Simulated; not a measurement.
# Is this structure of HfSi$_{3}$ stable?

Atoms and cell were relaxed at zero pressure (6.8 % in volume from the start). The relaxed cell:

```yaml
crystal:
  lattice:
    - [0.00000, 3.79082, 0.00000]
    - [3.79082, 0.00000, 0.00000]
    - [1.89541, 1.89541, -4.40045]
  atoms:
    - { symbol: Hf, position: [0.00000, 0.00000, 0.00000] }
    - { symbol: Si, position: [0.50000, 0.50000, 0.00000] }
    - { symbol: Si, position: [0.75000, 0.25000, 0.50000] }
    - { symbol: Si, position: [0.25000, 0.75000, 0.50000] }
```

Space group I4/mmm (No. 139); conventional cell a = 3.791 Å, b = 3.791 Å, c = 8.801 Å, α = 90.00°, β = 90.00°, γ = 90.00°.

Method: PBE, PAW datasets, plane waves to 420 eV, 8×8×8 Γ-centred mesh, fermi-dirac occupations of width 0.100 eV. Spin: none; no U, no spin-orbit coupling.

Question: Where does it lie against the elements?

Answer: -0.115 eV an atom at 0 K against the elements' lowest computed crystals and the free molecules of gases, with no empirical correction.

Question: Is it stable against splitting into other phases?

Answer: Among the phases that we computed and relaxed alike, the lowest mixture with other formulas is 25 % Si + 75 % HfSi2 (shares of atoms). The cell lies 307 meV an atom above it, so it would gain by splitting into them.

The start was: a known structure type with other elements put in, at an estimated volume. An invented cell need not be a known compound.

Caveats: differences under 20 meV an atom lie within the error of meshes and cutoff; the relaxation keeps the start's symmetry, so a distorted cell may lie lower.

Cost: the run behind this (4 atoms in its input) took 30 s (wall time) on 2 threads of Intel Xeon at 2.6 GHz (Ice Lake). The command was `dft run input.yaml --threads 2 --pin off --max-ram 3584MiB --backend cpu --events-out ev --progress --plain --runs-dir out`. The host was shared with other jobs. The program was a development build.
